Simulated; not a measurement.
**Settings compared: SbPt**

Launch command:

```bash
dft run input.yaml --threads 1 --pin off --max-ram 2560MiB --backend cpu --events-out ev --progress --plain --runs-dir out
```

The input file (plane waves):

```yaml
crystal:
  lattice:
    - [0.0, 2.81852, 2.81852]
    - [2.81852, 0.0, 2.81852]
    - [2.81852, 2.81852, 0.0]
  atoms:
    - { symbol: Pt, position: [0.0, 0.0, 0.0] }
    - { symbol: Sb, position: [0.5, 0.5, 0.5] }
  symmetry: { tolerance: 0.0003 }
kpoints:
  mp_grid: { grid: [6, 6, 6], shift: [0, 0, 0] }
magnetization:
  spin_polarized: false
scf:
  occupations: { method: methfessel_paxton, width: 0.0709 }
hamiltonian:
  pseudopotentials: { kind: paw }
  xc: pbe
basis:
  ecutwfc: 420
output:
  forces: true
  stress: true
  eigenvalues: true
relax:
  max_steps: 40
  cell: {}
```

Origin of the cell: a known structure type with other elements, at an estimated volume, so it need not be a known compound.

Output of this run (shortened):

```
SCF iter   1: F=—  HF=-19007.973698 eV  Δρ=4.63e-3  dr2=1.46e-2
SCF iter   2: F=—  HF=-19007.970851 eV  S|Δr|=    0.00e0  Δρ=1.63e-3  dr2=1.49e-3
SCF iter   3: F=—  HF=-19007.970636 eV  S|Δr|=    0.00e0  Δρ=2.97e-4  dr2=3.68e-5  defer=2
SCF iter   4: F=—  HF=-19007.970644 eV  S|Δr|=    0.00e0  Δρ=4.55e-5  dr2=2.55e-7  defer=2
SCF iter   5: F=-19007.970645 eV  HF=-19007.970645 eV  S|Δr|=    0.00e0  Δρ=1.36e-5  dr2=1.82e-8
relax step   1: F+E_penalty+E_count = -19007.970645 eV  Δ(F+E_penalty+E_count) = +0.000e0 eV  max|allowed force component| = 0.0 eV/Å  Δτ_max = 0.0000 Å  P = -5.320 GPa  Ω = 44.781 Å³  (5 SCF […]
relax step   2: F+E_penalty+E_count = -19007.853406 eV  Δ(F+E_penalty+E_count) = +1.172e-1 eV  max|allowed force component| = 0.0 eV/Å  Δτ_max = 0.0000 Å  P = +14.573 GPa  Ω = 38.852 Å³  ener […]
relax step   3: F+E_penalty+E_count = -19008.007258 eV  Δ(F+E_penalty+E_count) = -3.661e-2 eV  max|allowed force component| = 0.0 eV/Å  Δτ_max = 0.0000 Å  P = -1.073 GPa  Ω = 43.025 Å³  energ […]
relax step   4: F+E_penalty+E_count = -19008.008690 eV  Δ(F+E_penalty+E_count) = -1.432e-3 eV  max|allowed force component| = 0.0 eV/Å  Δτ_max = 0.0000 Å  P = +0.115 GPa  Ω = 42.604 Å³  energ […]
relax step   5: F+E_penalty+E_count = -19008.008690 eV  Δ(F+E_penalty+E_count) = +5.729e-8 eV  max|allowed force component| = 0.0 eV/Å  Δτ_max = 0.0000 Å  P = +0.003 GPa  Ω = 42.642 Å³  energ […]
relax step   6: F+E_penalty+E_count = -19008.007813 eV  Δ(F+E_penalty+E_count) = +8.765e-4 eV  max|allowed force component| = 0.0 eV/Å  Δτ_max = 0.0000 Å  P = +0.017 GPa  Ω = 42.642 Å³  stress off target by 1.67e-2 GPa […]
SCF 6 converged in 6 iterations: F = -19008.007813 eV  dr2 = 3.50e-12
basis re-selected at this cell: Δ(F+E_penalty+E_count) = +8.765e-4 eV, ΔP = +0.013 GPa vs the last step (what re-selecting the basis moved, of the pressure what is left beyond the Pulay corre […]
SCF converged after 6 iterations
Stability not checked: this state was not tested for a lower state beside it, because cold or Methfessel-Paxton smearing, or corrected tetrahedra, fill the levels in a way that the test cannot read (fill_not_monotonic; […]
Free energy (F): -19008.007813 eV
Harris-Foulkes:  -19008.007813 eV  (|F-HF|=7.28e-12)
Internal energy: -19008.004829 eV  (E = F + TS)
E sigma→0 (E₀):  -19008.007067 eV
Entropy (-TS):   -0.002984 eV (-1.492 meV/atom)
Fermi energy:    15.286554 eV
--- Per-component energies (eV) ---
  E_band       = -359.685724
  E_kinetic    = 847.153960
  E_local      = -3326.308112  (includes V_loc(G=0)·N_el)
  E_nonlocal   = 564.175990
  E_hartree    = 1371.520187
  E_xc         = -400.785385
  E_vxc        = -399.874852  (∫ρ·V_xc dr)
  E_paw        = -14032.017892  (= ΣΔE_a)
  E_vpaw       = -787.873313  (= ΣTr[D̂ρ^β])
  E_aug_tail   = 0.000194  (compensation charges beyond the density's cutoff)
  E_ewald      = -4031.743771
  E_smearing   = -0.002984  (= −TS)
  Σ components = -19008.007813   (vs F -19008.007813, Δ=0.00e0)
--- Forces (eV/Å), atoms counted from 1 ---
  atom   1  Pt     0.000000    -0.000000    -0.000000
  atom   2  Sb     0.000000    -0.000000     0.000000
  max |Σ_I F_I| component: 0.0 eV/Å
--- Stress (GPa, compression-positive) ---
        0.016699       0.000000       0.000000
        0.000000       0.016699       0.000000
        0.000000       0.000000       0.016699
  P = ⅓ Tr σ = 0.0167 GPa (0.167 kbar)
--- Relaxed structure (5 steps of the walk, 4 accepted, 1 SCFs on fresh bases) ---
  F+E_penalty+E_count = -19008.007813 eV   max|allowed force component| = 0.0 eV/Å   (the final SCF, on the basis selected at the relaxed cell)
  cell:  # Å, volume = 42.6423 Å³
    - [0.0, 2.772916, 2.772916]
    - [2.772916, 0.0, 2.772916]
    - [2.772916, 2.772916, 0.0]
  atoms:
    - { symbol: Pt, position: [0.0, 0.0, 0.0] }
    - { symbol: Sb, position: [0.5, 0.5, 0.5] }
```

The same input was run again with these changes:

1. `basis.ecutwfc` 420 → "500 eV"; `basis.xc_grid` default → 4
2. `scf.n_extra_bands` default → 4; `hamiltonian.xc` pbe → rpbe; `scf.lower_state_search` default → "off"
3. `hamiltonian.xc` pbe → lda
4. `scf.occupations` { method: methfessel_paxton, width: 0.0709 } → default; `scf.max_iter` default → 100

```
 run            end  SCF iterations  volume (Å³/atom)  max force component (eV/Å)  moment (μB)  ΔE(σ→0) (meV/atom)
base      converged              31             21.32                       0.000            –                   0
   1      converged              30             21.32                       0.000            –               -1.83
   2      converged              29             21.75                       0.000            –                   –
   3      converged              25             20.04                       0.000            –                   –
   4  input refused               0                 –                           –            –                   –
```

Energies are compared only where functional, datasets, charge and starting cell are the same.

Caveats of the base run: no moments, though an odd count or open d shells may carry them; no spin-orbit coupling, though heavy elements are present; the k mesh is coarse if the cell is a metal; the relaxation held the start's symmetry, so the end may be a saddle point.

Run 2: forces of this functional can be a tenth off on datasets made under PBE.

The base run ran for 5.4 s on 1 thread of Arm Neoverse V2, on a shared host, peak memory 0.31 GiB, from the program's own first density.
